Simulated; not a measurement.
A generator proposed this cell of Al5BN6.

```yaml
crystal:
  lattice:
    - [3.26395, 0.00000, 0.00000]
    - [-1.63198, 2.82667, 0.00000]
    - [0.00000, 0.00000, 15.99004]
  atoms:
    - { symbol: Al, position: [0.00000, 0.00000, 0.00000] }
    - { symbol: Al, position: [0.33333, 0.66667, 0.83333] }
    - { symbol: Al, position: [0.66667, 0.33333, 0.66667] }
    - { symbol: Al, position: [0.33333, 0.66667, 0.33333] }
    - { symbol: Al, position: [0.66667, 0.33333, 0.16667] }
    - { symbol: B, position: [0.00000, 0.00000, 0.50000] }
    - { symbol: N, position: [0.66667, 0.33333, 0.91667] }
    - { symbol: N, position: [0.00000, 0.00000, 0.75000] }
    - { symbol: N, position: [0.33333, 0.66667, 0.58333] }
    - { symbol: N, position: [0.66667, 0.33333, 0.41667] }
    - { symbol: N, position: [0.00000, 0.00000, 0.25000] }
    - { symbol: N, position: [0.33333, 0.66667, 0.08333] }
```

These are results of DFT PBE, scalar-relativistic, plane waves, PAW, not measurements. Settings: cutoff 420 eV, Γ-centred mesh 6×6×1 on the computed 12-atom cell, Gaussian smearing of 0.10 eV; no spin polarisation.

Energies over the elements count from the elements' standard structures at the same level (N₂ as a molecule), with no fitted energy shifts.

Question: What does a single point on this coarse mesh give?

Answer: The pressure is -44.4 GPa (the mean over three directions, positive in compression), the largest force is 0.29 eV/Å, and the energy is +0.12 eV/atom against the elements. The shortest distance is 2.31 Å.

Question: Is it a good guess?

Answer: A rough one: relaxing gains about 0.92 eV/atom in 17 ionic steps and ends at −0.807 eV/atom on the finer mesh. The symmetry stays P-3m1 (No. 164). The volume per atom shrinks by 35.5 %, from 12.3 to 7.9 Å³. The shortest distance goes from 2.31 Å (Al–N and B–N) to 1.91 Å (B–N). Conventional cell: a = 2.822 Å, c = 13.804 Å. Al on a site of symmetry -3m is surrounded by 6 N at 2.01 Å; B is surrounded by 6 N at 1.91 Å; around N on its first site lie 6 Al at 2.01 Å; 4 more sites not described.

The last run used a 12×12×2 mesh (in the run's order of axes) for its 12-atom cell and Gaussian smearing of 0.02 eV. The relaxation can't lower the symmetry of the start, and the grade says only how near the guess is to its own end. A structure relaxed within its symmetry needn't be a true minimum. Another cell of Al5BN6 relaxed alike, in P-6m2, lies 100 meV/atom lower, so this cell isn't the stable form at this level.

Wall-clock times with 12 atoms in the input, where recorded: PBE single point (2 runs), 2.8 to 11 s each; PBE cell relaxation (4 runs), 7.7 s to 2 min each. They ran on one thread of Intel Xeon Platinum 8259CL (Skylake/Cascade Lake). Launch command: `dft run input.yaml --threads 1 --pin off --max-ram 2560MiB --backend cpu --events-out ev --progress --plain --runs-dir out`. Each time covers all that its run computed. The hosts were shared with other jobs. The program was a development build.
